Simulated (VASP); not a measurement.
Write the native input for VASP 6.6.1 that does the following.

```
Task                   : Wannier functions by SCDM
Functional             : PBE
Potentials or basis    : VASP PAW PBE potentials, release 64 (Cu, O)
Cutoff                 : 520 eV
k mesh                 : 5 × 5 × 5
Occupations            : gaussian, width 0.02 eV
Spin                   : no spin polarisation
Further INCAR settings : ALGO = Normal; EDIFF = 1e-06; ISYM = -1
```

Crystal: CuO.

```
CELL_PARAMETERS angstrom
0.00000 2.32725 2.32725
2.32725 0.00000 2.32725
2.32725 2.32725 0.00000
ATOMIC_POSITIONS crystal
Cu 0.00000 0.00000 0.00000
O 0.25000 0.25000 0.25000
```

Measurements of this composition are mostly on another form, of space group No. 15.

These files were run (other wordings do the same):

POSCAR

```
CuO
1.0
    0.0000000000      2.3272527300      2.3272527300
    2.3272527300      0.0000000000      2.3272527300
    2.3272527300      2.3272527300      0.0000000000
Cu O
1 1
Direct
    0.0000000000      0.0000000000      0.0000000000
    0.2500000000      0.2500000000      0.2500000000
```

INCAR.step1

```
PREC = Accurate ; ENCUT = 520
EDIFF = 1E-6 ; ISMEAR = 0
SIGMA = 0.02 ; LREAL = F
LASPH = T ; NELM = 60
ALGO = Normal ; ISIF = 2
LWAVE = T ; LCHARG = T
GGA = PE
```

INCAR.step2

```
PREC = Accurate ; ENCUT = 520
EDIFF = 1E-6 ; ISMEAR = 0
SIGMA = 0.02 ; LREAL = F
LASPH = T ; NELM = 60
ALGO = Normal ; ISIF = 2
LWAVE = F ; LCHARG = F
GGA = PE ; ISTART = 1
ICHARG = 11 ; ISYM = -1
NUM_WANN = 8 ; LSCDM = T
```

KPOINTS

```
regular mesh
0
Gamma
  5 5 5
```

KPOINTS_OPT

```
path GXWKGLUWLK,UX
12
line-mode
reciprocal
 0.0000000000  0.0000000000  0.0000000000  G
 0.5000000000  0.0000000000  0.5000000000  X

 0.5000000000  0.0000000000  0.5000000000  X
 0.5000000000  0.2500000000  0.7500000000  W

 0.5000000000  0.2500000000  0.7500000000  W
 0.3750000000  0.3750000000  0.7500000000  K

 0.3750000000  0.3750000000  0.7500000000  K
 0.0000000000  0.0000000000  0.0000000000  G

 0.0000000000  0.0000000000  0.0000000000  G
 0.5000000000  0.5000000000  0.5000000000  L

 0.5000000000  0.5000000000  0.5000000000  L
 0.6250000000  0.2500000000  0.6250000000  U

 0.6250000000  0.2500000000  0.6250000000  U
 0.5000000000  0.2500000000  0.7500000000  W

 0.5000000000  0.2500000000  0.7500000000  W
 0.5000000000  0.5000000000  0.5000000000  L

 0.5000000000  0.5000000000  0.5000000000  L
 0.3750000000  0.3750000000  0.7500000000  K

 0.6250000000  0.2500000000  0.6250000000  U
 0.5000000000  0.0000000000  0.5000000000  X
```

KPOINTS_WAN

```
path GXWKGLUWLK,UX
12
line-mode
reciprocal
 0.0000000000  0.0000000000  0.0000000000  G
 0.5000000000  0.0000000000  0.5000000000  X

 0.5000000000  0.0000000000  0.5000000000  X
 0.5000000000  0.2500000000  0.7500000000  W

 0.5000000000  0.2500000000  0.7500000000  W
 0.3750000000  0.3750000000  0.7500000000  K

 0.3750000000  0.3750000000  0.7500000000  K
 0.0000000000  0.0000000000  0.0000000000  G

 0.0000000000  0.0000000000  0.0000000000  G
 0.5000000000  0.5000000000  0.5000000000  L

 0.5000000000  0.5000000000  0.5000000000  L
 0.6250000000  0.2500000000  0.6250000000  U

 0.6250000000  0.2500000000  0.6250000000  U
 0.5000000000  0.2500000000  0.7500000000  W

 0.5000000000  0.2500000000  0.7500000000  W
 0.5000000000  0.5000000000  0.5000000000  L

 0.5000000000  0.5000000000  0.5000000000  L
 0.3750000000  0.3750000000  0.7500000000  K

 0.6250000000  0.2500000000  0.6250000000  U
 0.5000000000  0.0000000000  0.5000000000  X
```

Potentials or basis: VASP PAW PBE potentials, release 64 (Cu, O).

Command:

```sh
$ cat potpaw_PBE.64/Cu/POTCAR potpaw_PBE.64/O/POTCAR > POTCAR
$ cp INCAR.step1 INCAR
$ mpirun -np 1 vasp_std > vasp.out
$ cp INCAR.step2 INCAR
$ mpirun -np 1 vasp_std > vasp.out
```

It gave:

The band gap along the path is none (metal or under the smearing width).

Caveat: the k mesh is coarse (spacing up to 0.47 Å⁻¹), so the values aren't converged; an odd number of electrons without spin polarisation forces a metal; a magnetic or distorted state may lie lower; the run has no spin polarisation; semilocal functionals often make such compounds metallic where correlation or magnetic order opens a gap, which also shifts bond lengths.

Wall time 34 s on 1 thread of Intel(R) Xeon(R) Platinum 8259CL CPU @ 2.50GHz (Skylake/Cascade Lake), with other jobs on the host, peak memory 0.19 GiB.
